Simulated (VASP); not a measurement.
Crystal: GaF.

```
Ga F
1.0
     0.00000    2.57696    2.57696
     2.57696    0.00000    2.57696
     2.57696    2.57696    0.00000
Ga F
1 1
Cartesian
  1.2885 1.2885 1.2885
  0.0000 0.0000 0.0000
```

The cell was built by a generator and needn't be a form met in nature.

```yaml
Program: VASP 6.6.1
Task: relaxation of cell and atoms
Functional: vdW-DF2
Potentials_or_basis: VASP PAW PBE potentials, release 64 (Ga_d, F)
Cutoff: 600 eV
k_mesh: 9 × 9 × 9
Occupations: fermi-dirac, width 0.05 eV
Spin: no spin polarisation
```

At the start: pressure 18.6 GPa; volume 17.11 Å³/atom.

Question: Where does the relaxation end?

Answer: Over 4 steps the energy falls by 299.0 meV/atom and the volume is 23.81 Å³/atom (+39.1 %); space group F-43m (No. 216, to 0.05 Å).

Step by step:
```
step  energy change (eV)  largest force (eV/Å)  pressure (GPa)  volume (Å³)
   1              0.0000                0.0000           18.58        34.23
   2             -0.5832                0.0000            1.94        45.03
   3             -0.5930                0.0000           -1.02        49.15
   4             -0.5981                0.0000           -0.04        47.62
```

Final structure:
```yaml
crystal:
  lattice:
    - [0.00000, 2.87694, 2.87694]
    - [2.87694, 0.00000, 2.87694]
    - [2.87694, 2.87694, 0.00000]
  atoms:
    - { symbol: Ga, position: [0.25000, 0.25000, 0.25000] }
    - { symbol: F, position: [0.00000, 0.00000, 0.00000] }
```

Caveat: the volume moved by over 15 % at a fixed basis, so the end points are rough; the PAW data sets were made with another functional, which shifts forces and pressure a little.

Time and hardware: the vdW-DF2 cell relaxation behind this (2 atoms in its input) took 4.1 min of wall time on one MPI rank of Intel Xeon Platinum 8259CL (Skylake/Cascade Lake). The command was `mpirun -np 1 vasp_std > vasp.out`. The host was shared, so the time is rough.
